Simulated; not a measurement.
All numbers below come from an electronic-structure code, DFT PBE, scalar-relativistic, plane waves, PAW. All cells share a 420 eV cutoff and Γ-centred k meshes spaced at most about 0.3 Å⁻¹ (about 0.25 or finer for metals, 2π included). No spin polarisation in the final relaxations.

These are static total energies at zero pressure.

Two forms of Si were relaxed alike.

A. Space group P6_222 (No. 180), hexagonal, a = 3.906 Å, c = 4.117 Å. Si is surrounded by 4 Si at 2.39 Å.

B. Space group Pm-3m (No. 221), cubic, a = 2.532 Å. Si is surrounded by 6 Si at 2.53 Å.

Task: Which would you expect to be lower, and how large is the difference?

Result: A is lower, by 148 meV/atom. A has space group P6_222 (No. 180), 18.1 Å³/atom and no gap on its mesh; B has the simple cubic type, space group Pm-3m (No. 221), 16.2 Å³/atom and no gap. Counting all near atoms (those within 1.25 times the shortest such distance or 1.15 times the sum of covalent radii), A has Si 4 and B has Si 6. The lower one is the more open, so pressure narrows the difference. Both come from invented guesses. The part of the Crystallography Open Database at hand lists Si in space groups No. 64, 74, 164, 191, 194 and others; no cell shown has one of them.

The zero gap of P6_222 may come from the functional, which often closes small gaps. Cells relaxed within their symmetry can be saddle points.

Time and hardware: of two of the runs behind this (PBE cell relaxation), the shorter needed 58 s of wall time and the longer 2.4 min, on one thread of Arm Neoverse V1. Launch command of the longer: `dft run input.yaml --threads 1 --pin off --max-ram 2560MiB --backend cpu --events-out ev --progress --plain --runs-dir out`. The hosts were shared, and the program was a development build.
